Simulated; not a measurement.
**Structure relaxation of BPd2**

These are results of an electronic-structure code, DFT PBE, scalar-relativistic, plane waves, PAW, not measurements. Cutoff 420 eV, Γ-centred k mesh, Gaussian smearing, no spin polarisation in the final step.

A relaxed cell is given with its space group left out.

```
CELL_PARAMETERS angstrom
4.99877 0.00000 0.00000
0.00000 4.99877 0.00000
0.00000 0.00000 3.16493
ATOMIC_POSITIONS crystal
B 0.00000 0.00000 0.00000
B 0.50000 0.50000 0.50000
Pd 0.30124 0.30124 0.00000
Pd 0.19876 0.80124 0.50000
Pd 0.69876 0.69876 0.00000
Pd 0.80124 0.19876 0.50000
```

Energies over the elements count from the elements' standard structures at the same level, with no empirical corrections.

**Question.** What space group does it have?

**Answer.** P4_2/mnm (No. 136). Conventional cell: a = 4.999 Å, c = 3.165 Å. B has 6 Pd at 2.12–2.13 Å; Pd is coordinated by 3 B at 2.12–2.13 Å.

**Question.** What is its formation energy per atom?

**Answer.** -0.25 eV/atom.

**Question.** Is it a metal?

**Answer.** Yes, bands cross the Fermi level on the 8×8×12 mesh.

The final run used a 8×8×12 mesh on its 6-atom cell and 0.10 eV smearing. The k mesh leaves about 4 meV/atom of noise in metals. The cell came from a trial start, so BPd2 may not exist in this structure.

Cost: 3 runs of about 0.99 core-minutes in all, on Intel Xeon 6975P-C (Granite Rapids) (shared hosts).